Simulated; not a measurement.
# Ga: a line through an energy map

One line of a two-coordinate grid on Ga (Cmce, No. 64; 4 atoms in the cell): normal strain along z is varied, at engineering shear strain xz = −20 %.

Method: DFT PBEsol, scalar-relativistic, plane waves, PAW.

**What is known from experiment.**

The phase meant is orthorhombic α-Ga, space group $Cmce$, stable at ambient pressure up to melting near $30\,^\circ\mathrm{C}$. All values come from reference works and serve as general checks, not fine tests.

The density of the solid is given as $5.91\ \mathrm{g\,cm^{-3}}$ [9], and the specific gravity at $20\,^\circ\mathrm{C}$ as $5.91$ [10]. The compressibility, $20\times10^{-13}\ \mathrm{cm^2\,dyn^{-1}}$ [11], corresponds to a bulk modulus of $50$ GPa, somewhat below the usual value of about $57$ GPa.

The cohesive energy is $64.8\ \mathrm{kcal\,mol^{-1}}$ [6]. The atomization enthalpy at $298.15$ K, $273.6\ \mathrm{kJ\,mol^{-1}}$ [5], is higher by between $2$ and $3\ \mathrm{kJ\,mol^{-1}}$ and includes thermal terms. The enthalpy of fusion, $80.12\ \mathrm{kJ\,kg^{-1}}$ [8], tests a model of the liquid as much as one of the crystal.

The Debye temperature is $325$ K [3]. The electronic specific heat coefficient is $0.60$ [3] or, for the normal state, $0.596\ \mathrm{mJ\,mol^{-1}\,K^{-2}}$ [7], the same within rounding. The superconducting transition is put at $1.08$ K [2], $1.083$ K [3] and $1.091$ K [4]; other forms of gallium, such as β-Ga and amorphous films, have transitions several kelvin higher.

Nuclear quadrupole resonance at $4.2$ K gives a $^{69}\mathrm{Ga}$ frequency of $11.3122$ MHz [1], a coupling $e^2Qq$ of $22.5$ MHz [1] and an asymmetry parameter of $17.9\,\%$ [1]. For spin $3/2$ the frequency follows from the other two, so these are not three independent tests. A computed field gradient must first be converted with the nuclear quadrupole moment, and only its magnitude compared.

The Ga $3d$ binding energy from X-ray photoemission is $18.5$ eV [12], on an older energy calibration. It is an electron removal energy, which a Kohn–Sham eigenvalue does not strictly represent.

Relative to a static calculation, zero-point motion lowers the cohesive energy by roughly $3\ \mathrm{kJ\,mol^{-1}}$, thermal expansion lowers the room-temperature density by roughly $1\,\%$, and electron–phonon coupling raises the electronic specific heat above its band value.

Sources

[1] a printed reference work, on nuclear quadrupole resonance data for metal compounds
[2] a printed reference work, on disorder dependence of superconducting transition temperatures
[3] a printed reference work, on magnetic transitions and superconducting properties of elements
[4] a printed reference work, on superconducting critical temperatures of elements and compounds
[5] a printed reference work, on atomization energies and heats of formation in teaching
[6] a printed reference work, on crystal bonding, cohesive energies and elasticity of elements
[7] a printed reference work, on thermodynamics and critical parameters of elemental superconductors
[8] a printed reference work, on heat storage materials for electronics cooling
[9] a printed reference work, on physical properties of inorganic compounds, iron to mercury
[10] a printed reference work, on cast iron grades and physical properties of metals
[11] a printed reference work, on pseudopotential theory of cohesion in simple metals
[12] a printed reference work, on photoelectron spectroscopy chemical shifts of metals and oxides

This is context; the session makes no direct comparison.

### 1 Starting point

The structure is orthorhombic, space group Cmce (No. 64). Conventional cell: a = 4.470 Å, b = 7.597 Å, c = 4.490 Å, α = 90.00°, β = 90.00°, γ = 90.00°. Ga (site symmetry m) has 7 Ga at 2.48 to 2.76 Å as nearest neighbours.

Coordinates:

```cif
data_structure
_symmetry_space_group_name_H-M 'Cmce'
_symmetry_Int_Tables_number 64
_cell_length_a 4.4701
_cell_length_b 7.5973
_cell_length_c 4.4898
_cell_angle_alpha 90.000
_cell_angle_beta 90.000
_cell_angle_gamma 90.000
_cell_volume 152.48
loop_
_atom_site_label
_atom_site_type_symbol
_atom_site_symmetry_multiplicity
_atom_site_Wyckoff_symbol
_atom_site_fract_x
_atom_site_fract_y
_atom_site_fract_z
_atom_site_occupancy
Ga1 Ga 8 f 0.50000 0.34408 0.08325 1
```

It is the result of an earlier relaxation at this level (volume 19.06 Å³/atom; gap on the mesh: none (metal)).

### 2 Plan of the line

The energy is mapped over two homogeneous strains (x along [1 0 0], y along [0 1 0], z along [0 0 1] of the conventional cell).

- engineering shear strain xz: 7 values from −30 to 30 %
- normal strain along z: 7 values from −15 to 15 %

Nothing else is relaxed (fractional coordinates fixed). Energies count from the relaxed crystal. Points are written as (first, second).

### 3 Point (−20 %, −15 %)

Contents of input.yaml:

```yaml
crystal:
  lattice:
    - [2.2350478178, -3.7986615528, -0.2235047818]
    - [2.2350478178, 3.7986615528, -0.2235047818]
    - [-0.448977612, 0.0, 3.8163097021]
  atoms:
    - { symbol: Ga, position: [0.1559156097, 0.8440843903, 0.0832479706] }
    - { symbol: Ga, position: [0.6559156097, 0.3440843903, 0.4167520294] }
    - { symbol: Ga, position: [0.8440843903, 0.1559156097, 0.9167520294] }
    - { symbol: Ga, position: [0.3440843903, 0.6559156097, 0.5832479706] }
basis:
  ecutwfc: 420
kpoints:
  mp_grid: { grid: [10, 10, 10] }
hamiltonian:
  xc: pbesol
scf:
  occupations: { method: gaussian, width: 0.15 }
output:
  forces: true
  stress: true
  eigenvalues: true
```

Run with:

```console
$ dft run input.yaml --threads 4 --pin off --max-ram 8192MiB --backend cpu --events-out ev --progress --plain --runs-dir out
```

Log, shortened:

```text
Warning: RAYON_NUM_THREADS=4 ignored (pool sized by the plan → 4); use --threads N
[...]
Pseudopotentials: kind: paw
Pseudopotential: Ga, paw, valence charge 13, recommended cutoff 420 eV (normal), Ga.paw
Functional definition: PBEsol
[...]
Crystal: 4 atoms, lattice volume = 64.040 Å³
Basis set: ecut = 420 eV, 1273 PW (Γ), exchange–correlation on 60×60×54 points (8 copies of the dense FFT grid, shifted against one another)
Bands: 32, of which v1, the nominal top of the filled ones, is band 26 counted from 1 (25 counted from 0)
Symmetry: 4 space group operations
Space group: C2/c (ITA 15), of the structure as read, at distance tolerance 4.0e-5 Å
k-points: 282 of 1000
[...]
SCF iter   1: F=—  HF=-14971.456602 eV  |F-HF|=—  |Δ(HF+E_count)|=         —  Δρ=3.87e-3  dr2=6.07e-3  ethr=1.77e-3  ⟨swp⟩=5.4  Hψ=33380  notcnv=0  defer=2
[...]
SCF iter   7: F=-14971.453832 eV  HF=-14971.453832 eV  |F-HF|=2.15e-9  |Δ(HF+E_count)|=   1.77e-8  Δρ=2.92e-6  dr2=7.67e-9  ethr=1.92e-10  ⟨swp⟩=4.2  Hψ=33216  notcnv=0
[...]
SCF converged after 7 iterations
Free energy (F): -14971.453832 eV
[...]
E sigma→0 (E₀):  -14971.445912 eV
Entropy (-TS):   -0.015840 eV (-3.960 meV/atom)
Fermi energy:    11.841141 eV
[...]
--- Forces (eV/Å), atoms counted from 1 ---
  atom   1  Ga    -1.08345101     1.23524921    -0.57327045
  atom   2  Ga     1.08345101     1.23524921     0.57327045
  atom   3  Ga     1.08345101    -1.23524921     0.57327045
  atom   4  Ga    -1.08345101    -1.23524921    -0.57327045
[...]
--- Stress (GPa, compression-positive) ---
       25.169386       0.000000       8.603448
        0.000000      12.681085       0.000000
        8.603448       0.000000      25.607142
  P = ⅓ Tr σ = 21.1525 GPa (211.525 kbar)
--- Band table (eV; the first three rows and the last of 282) ---
[...]
```

Wall time 27 s (4 threads of Intel Xeon at 2.50GHz (Skylake/Cascade Lake), shared host); peak memory 0.7 GiB.

On the map this point reads 339 meV/atom.

### 4 Grid point (−20 %, −10 %)

input.yaml: that of step 3 with these lines changed.

```diff
@@ -4,3 +4,3 @@
     - [2.2350478178, 3.7986615528, -0.2235047818]
-    - [-0.448977612, 0.0, 3.8163097021]
+    - [-0.448977612, 0.0, 4.0407985081]
   atoms:
```

Run with:

```console
$ dft run input.yaml --threads 4 --pin off --max-ram 8192MiB --backend cpu --events-out ev --progress --plain --runs-dir out
```

Log, shortened:

```text
[...]
SCF converged after 7 iterations
Free energy (F): -14971.958878 eV
[...]
E sigma→0 (E₀):  -14971.950558 eV
Entropy (-TS):   -0.016640 eV (-4.160 meV/atom)
Fermi energy:    11.001043 eV
[...]
--- Forces (eV/Å), atoms counted from 1 ---
  atom   1  Ga    -0.79209969     0.67114205    -0.46662800
  atom   2  Ga     0.79209969     0.67114205     0.46662800
  atom   3  Ga     0.79209969    -0.67114205     0.46662800
  atom   4  Ga    -0.79209969    -0.67114205    -0.46662800
[...]
--- Stress (GPa, compression-positive) ---
       17.583819       0.000000       9.143372
        0.000000       6.710790       0.000000
        9.143372       0.000000      15.505442
  P = ⅓ Tr σ = 13.2667 GPa (132.667 kbar)
--- Band table (eV; the first three rows and the last of 282) ---
[...]
```

Wall time 34 s (4 threads of Intel Xeon at 2.50GHz (Skylake/Cascade Lake), shared host); peak memory 0.71 GiB.

Energy on the map's scale: 213 meV/atom.

### 5 Grid point (−20 %, −5 %)

input.yaml: that of step 4 with these lines changed.

```diff
@@ -4,3 +4,3 @@
     - [2.2350478178, 3.7986615528, -0.2235047818]
-    - [-0.448977612, 0.0, 4.0407985081]
+    - [-0.448977612, 0.0, 4.2652873141]
   atoms:
```

Run with:

```console
$ dft run input.yaml --threads 4 --pin off --max-ram 8192MiB --backend cpu --events-out ev --progress --plain --runs-dir out
```

Log, shortened:

```text
[...]
SCF converged after 7 iterations
Free energy (F): -14972.265107 eV
[...]
E sigma→0 (E₀):  -14972.257726 eV
Entropy (-TS):   -0.014763 eV (-3.691 meV/atom)
Fermi energy:    10.195740 eV
[...]
--- Forces (eV/Å), atoms counted from 1 ---
  atom   1  Ga    -0.59774932     0.27866343    -0.39475463
  atom   2  Ga     0.59774932     0.27866343     0.39475463
  atom   3  Ga     0.59774932    -0.27866343     0.39475463
  atom   4  Ga    -0.59774932    -0.27866343    -0.39475463
[...]
--- Stress (GPa, compression-positive) ---
       10.886505       0.000000       7.983830
        0.000000       2.902129       0.000000
        7.983829       0.000000       8.906318
  P = ⅓ Tr σ = 7.5650 GPa (75.650 kbar)
--- Band table (eV; the first three rows and the last of 282) ---
[...]
```

Wall time 31 s (4 threads of Intel Xeon at 2.50GHz (Skylake/Cascade Lake), shared host); peak memory 0.73 GiB.

Energy on the map's scale: 137 meV/atom.

### 6 Point (−20 %, 0 %)

input.yaml: that of step 5 with these lines changed.

```diff
@@ -4,3 +4,3 @@
     - [2.2350478178, 3.7986615528, -0.2235047818]
-    - [-0.448977612, 0.0, 4.2652873141]
+    - [-0.448977612, 0.0, 4.4897761201]
   atoms:
```

Run with:

```console
$ dft run input.yaml --threads 4 --pin off --max-ram 8192MiB --backend cpu --events-out ev --progress --plain --runs-dir out
```

Log, shortened:

```text
Warning: RAYON_NUM_THREADS=4 ignored (pool sized by the plan → 4); use --threads N
[...]
[... 3 set-up lines as earlier in the session ...]
[...]
Crystal: 4 atoms, lattice volume = 75.476 Å³
Basis set: ecut = 420 eV, 1467 PW (Γ), exchange–correlation on 60×60×64 points (8 copies of the dense FFT grid, shifted against one another)
Bands: 32, of which v1, the nominal top of the filled ones, is band 26 counted from 1 (25 counted from 0)
[... 1 set-up line as earlier in the session ...]
Space group: C2/c (ITA 15), of the structure as read, at distance tolerance 4.2e-5 Å
k-points: 282 of 1000
[...]
SCF iter   1: F=—  HF=-14972.434309 eV  |F-HF|=—  |Δ(HF+E_count)|=         —  Δρ=3.08e-3  dr2=4.34e-3  ethr=1.77e-3  ⟨swp⟩=5.4  Hψ=33083  notcnv=0
[...]
SCF iter   7: F=-14972.432436 eV  HF=-14972.432436 eV  |F-HF|=7.77e-10  |Δ(HF+E_count)|=   1.07e-8  Δρ=2.52e-6  dr2=6.88e-9  ethr=1.92e-10  ⟨swp⟩=7.1  Hψ=38561  notcnv=0
the search or the solves at the SCF's close seem to have found levels that the self-consistency loop had missed (the run counts 1). By its estimate they hold under 1e-12 electrons; where the run keeps them, the occupations were computed again with them
[...]
SCF converged after 7 iterations
Free energy (F): -14972.432436 eV
[...]
E sigma→0 (E₀):  -14972.424547 eV
Entropy (-TS):   -0.015779 eV (-3.945 meV/atom)
Fermi energy:    9.380517 eV
[...]
--- Forces (eV/Å), atoms counted from 1 ---
  atom   1  Ga    -0.46900850    -0.01784387    -0.31887659
  atom   2  Ga     0.46900850    -0.01784387     0.31887659
  atom   3  Ga     0.46900850     0.01784387     0.31887659
  atom   4  Ga    -0.46900850     0.01784387    -0.31887659
[...]
--- Stress (GPa, compression-positive) ---
        5.451123       0.000000       6.658675
        0.000000       0.498107       0.000000
        6.658675       0.000000       4.031905
  P = ⅓ Tr σ = 3.3270 GPa (33.270 kbar)
--- Band table (eV; the first three rows and the last of 282) ---
[...]
```

Run time: 34 s. Hardware: 4 threads of Intel Xeon at 2.50GHz (Skylake/Cascade Lake), shared host; peak memory 0.77 GiB.

Energy on the map's scale: 95 meV/atom.

[end of part 1 of 2]
